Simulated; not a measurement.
**Eu interstitial in EuAg, calculated**

Computed with a plane-wave PAW code (scalar-relativistic, PAW set soft_2): PBEsol, collinear spin, 420 eV cutoff, k-mesh 3×3×3.

The relaxed host crystal (no gap at this level of theory):

```
Eu Ag
1.0
     7.70169    0.00000    0.00000
     0.00000    4.67024    0.00000
     0.00000    0.00000    6.02095
Eu Ag
4 4
Direct
  0.82102 0.25000 0.13299
  0.32102 0.25000 0.36701
  0.17898 0.75000 0.86701
  0.67898 0.75000 0.63299
  0.96338 0.25000 0.62926
  0.46338 0.25000 0.87074
  0.03662 0.75000 0.37074
  0.53662 0.75000 0.12926
```

Supercell of 16 atoms, rows of the matrix [[0,-1,1],[0,-1,-1],[1,0,0]] times the cell vectors; Eu interstitial at (0.156, 0.250, 0.000) in fractions of the cell above. Atoms are relaxed at the host's cell, from a start shaken by 0.05 Å near the defect.

Q: How does the lattice relax around the defect?

A: Nearest atoms to the added Eu: relaxed Ag 2.85 Å, Eu 2.85 Å, Eu 2.91 Å, Ag 2.96 Å, Ag 3.01 Å, Ag 3.01 Å, Eu 3.02 Å, Eu 3.02 Å.

```tsv
charge	moment of the cell (μB)	gap of the cell on the mesh (eV)
0	64.85	0.00
```

At charge 0 the unpaired electrons sit on atoms with moments (μB): 9 Eu of 6.75 to 6.80.

No formation energy is given, since most atoms moved, so the host may distort by itself.

Relaxed cell at charge 0:

```
EuAg Eu_i charge 0
1.0
     0.0000   -4.6702    6.0209
     0.0000   -4.6702   -6.0209
     7.7017    0.0000    0.0000
Eu Ag
9 8
Direct
  0.4440 0.3077 0.8271
  0.9473 0.8043 0.7681
  0.5601 0.1915 0.3206
  0.0933 0.6582 0.3725
  0.5073 0.6753 0.1838
  0.0764 0.2444 0.1837
  0.4523 0.8109 0.6906
  0.9407 0.2994 0.6907
  0.9087 0.8430 0.1413
  0.6891 0.0625 0.9684
  0.1705 0.5812 0.9561
  0.7963 0.9554 0.4663
  0.3244 0.4271 0.4907
  0.3029 0.9539 0.0431
  0.7977 0.4488 0.0431
  0.1891 0.0522 0.5082
  0.6994 0.5625 0.5082
```

Caveats: 4f shell without a U, which puts 4f levels too near the Fermi level; open f or d shells may hold a state above the lowest; state may not be the lowest; most atoms moved far, the host may distort by itself; small supercell, so energies and levels can be off by tenths of an eV; one random start near the defect, so other minima are possible; the structure is a trial one, which the measured volume doesn't suit well.

Wall times, where recorded: PBEsol single point (16 atoms), 23 s; PBEsol cell relaxation (2 runs, 8 atoms), 1.7 to 1.9 min each; PBEsol relaxation (17 atoms), 7.3 min. They ran on 8 threads of Intel Xeon Platinum 8488C (Sapphire Rapids). Launch command: `dft run input.yaml --threads 8 --pin off --max-ram 14336MiB --backend cpu --events-out ev --progress --plain --runs-dir out`. This isn't a like-for-like benchmark. The machines were shared, so the times are rough. The program was a development build.
